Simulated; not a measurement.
Input and command of a plane-wave DFT calculation:

```yaml
crystal:
  lattice:
    - [3.0712416159, 1.7731821736, 5.1685428555]
    - [-3.0712416159, 1.7731821736, 5.1685428555]
    - [0.0, -3.5463643473, 5.1685428555]
  atoms:
    - { symbol: Nb, position: [0.1775, 0.3225, 0.75] }
    - { symbol: Nb, position: [0.75, 0.1775, 0.3225] }
    - { symbol: Nb, position: [0.3225, 0.75, 0.1775] }
    - { symbol: Nb, position: [0.8225, 0.6775, 0.25] }
    - { symbol: Nb, position: [0.25, 0.8225, 0.6775] }
    - { symbol: Nb, position: [0.6775, 0.25, 0.8225] }
    - { symbol: Br, position: [0.5, 0.5, 0.5] }
    - { symbol: Br, position: [0.0, 0.0, 0.0] }
basis:
  ecutwfc: 420
kpoints:
  mp_grid: { grid: [3, 3, 3] }
hamiltonian:
  xc: pbe
scf:
  occupations: { method: gaussian, width: 0.1 }
  lower_state_search: "off"
output:
  forces: true
  stress: true
  eigenvalues: true
relax:
  adjacent_minimum: "off"
  f_tol: 0.04
  max_steps: 70
  cell: { stress_tol: 0.4 }
```

```bash
dft run input.yaml --threads 1 --pin off --max-ram 2560MiB --backend cpu --events-out ev --progress --plain --runs-dir out
```

Processor: Arm Neoverse V1, 1 thread, on a host shared with other jobs.

Question: How long does it run, and how much memory does it take?

Answer: About 59 s on 1 thread of Arm Neoverse V1, with other jobs on the host, peak memory 0.43 GiB. It solves 56 bands at 6 k points (the mesh reduced by the symmetry that the task leaves, which can be less than the crystal's) with about 3125 plane waves (on the last cell), in 75 SCF iterations over 11 ionic steps.
